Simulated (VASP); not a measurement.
BW2:

```xyz
6
Lattice="0.0000 3.7684 3.7684 3.7684 0.0000 3.7684 3.7684 3.7684 0.0000" Properties=species:S:1:pos:R:3 pbc="T T T"
B     3.7684    3.7684    3.7684
B     5.6526    5.6526    5.6526
W     0.9421    0.9421    0.9421
W     0.9421    2.8263    2.8263
W     2.8263    2.8263    0.9421
W     2.8263    0.9421    2.8263
```

The cell was built by a generator and needn't be a form met in nature.

The cell isn't the ideal one: species swapped into the LiPt2 type (Fd-3m, No. 227).

```yaml
Program: VASP 6.6.1
Task: relaxation of cell and atoms
Functional: PBE
Potentials_or_basis: VASP PAW PBE potentials, release 64 (B, W_sv)
Cutoff: 600 eV
k_mesh: 4 × 4 × 4
Occupations: gaussian, width 0.1 eV
Spin: no spin polarisation
```

At the start: pressure -15.3 GPa; volume 17.84 Å³/atom.

**Question.** How do energy, volume and symmetry change on relaxing?

**Answer.** Over 4 steps the energy falls by 87.0 meV/atom and the volume is 16.15 Å³/atom (-9.4 %); space group Fd-3m (No. 227, to 0.05 Å).

The path:
```tsv
step	energy change (eV)	largest force (eV/Å)	pressure (GPa)	volume (Å³)
1	0.0000	0.0000	-15.25	107.03
2	0.9938	0.0000	40.42	82.82
3	-0.5215	0.0000	-0.53	97.15
4	-0.5219	0.0000	-0.11	96.92
```

Final structure:
```
B W
1.0
     0.00000    3.64582    3.64582
     3.64582    0.00000    3.64582
     3.64582    3.64582    0.00000
B W
2 4
Direct
  0.50000 0.50000 0.50000
  0.75000 0.75000 0.75000
  0.12500 0.12500 0.12500
  0.62500 0.12500 0.12500
  0.12500 0.12500 0.62500
  0.12500 0.62500 0.12500
```

Caveat: the k mesh is coarse (spacing up to 0.36 Å⁻¹), so the values aren't converged.

The PBE cell relaxation behind this (6 atoms in its input) took 3.1 min of wall time on one MPI rank of Intel Xeon Platinum 8375C (Ice Lake). Launch command: `mpirun -np 1 vasp_std > vasp.out`. The host was shared, so the time is rough.
